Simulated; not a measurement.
rocksalt-structured YN

**The experiment.** The Crystallography Open Database holds a cell as deposited of cubic YN (space group Fm-3m), temperature not stated (1990): a = 4.894 Å, 14.65 Å³/atom.

Computed with an electronic-structure code (plane waves, PAW, 420 eV cutoff): PBE, scalar-relativistic, no spin polarisation, 12×12×12 k-mesh, Gaussian smearing of 0.05 eV. The datasets are the program's generated set soft_2.

```
Y N
1.0
     0.00000    2.45341    2.45341
     2.45341    0.00000    2.45341
     2.45341    2.45341    0.00000
Y N
1 1
Direct
  0.50000 0.50000 0.50000
  0.00000 0.00000 0.00000
```

The start was a prototype's sites filled with these elements; the Crystallography Open Database holds the compound in this structure.

The geometry was relaxed with PBE and stays fixed; the gap of the first row includes a band path, the others are on their meshes. A negative pressure means that the level wants a smaller cell.

```tsv
level	k-mesh	gap (eV)	P (GPa)	rough cost (core-min)
PBE	12×12×12	0.21	-0.1	–
PBEsol	12×12×12	0.13	-5.0	0.04
HSE06	8×8×8	1.11	-2.6	0.9
r²SCAN	12×12×12, 500 eV	0.59	-1.1	0.12
LDA	12×12×12	0.12	-8.7	0.04
```

Q: And under PBE with spin–orbit coupling (12×12×12): gap, pressure?

A: Gap 0.19 eV, pressure -0.1 GPa; cost about 14 core-seconds.

**Reading the ladder.**

To first order a pressure P at this geometry moves the equilibrium volume by ΔV/V ≈ P/B0, with B0 = 159 GPa from PBE's equation of state: r²SCAN −1.14/159.3 = −0.7 %, about 14.7 Å³/atom; PBEsol −4.99/159.3 = −3.1 %, about 14.3 Å³/atom; LDA −8.74/159.3 = −5.5 %, about 14.0 Å³/atom; HSE06 −2.56/159.3 = −1.6 %, about 14.5 Å³/atom (from 14.77). These are estimates, not relaxations.

The database's cell has 14.65 Å³/atom; among these estimates r²SCAN comes closest.

The pressures rise from LDA over PBEsol to PBE. The gradient terms favour an uneven density and so weaken the binding; PBEsol's are smaller than PBE's, and LDA has none.

HSE06 widens the gap from 0.21 to 1.11 eV (meshes differ): its quarter of short-range exact exchange removes part of the self-interaction that holds occupied states too high in PBE.

**Against experiment.** PBE gives 4.907 Å and 14.77 Å³/atom, +0.8 % in volume (+0.3 % in length) from the database's cell. PBE usually overestimates volumes by a few per cent.

Gaps under 0.15 eV aren't resolved from a metal at this smearing.

The hybrid's mesh is coarser. The hybrid's pressure is less tightly converged. Pressures are a third of the stress tensor's trace; costs are rough, on shared cores (Arm Neoverse V1).
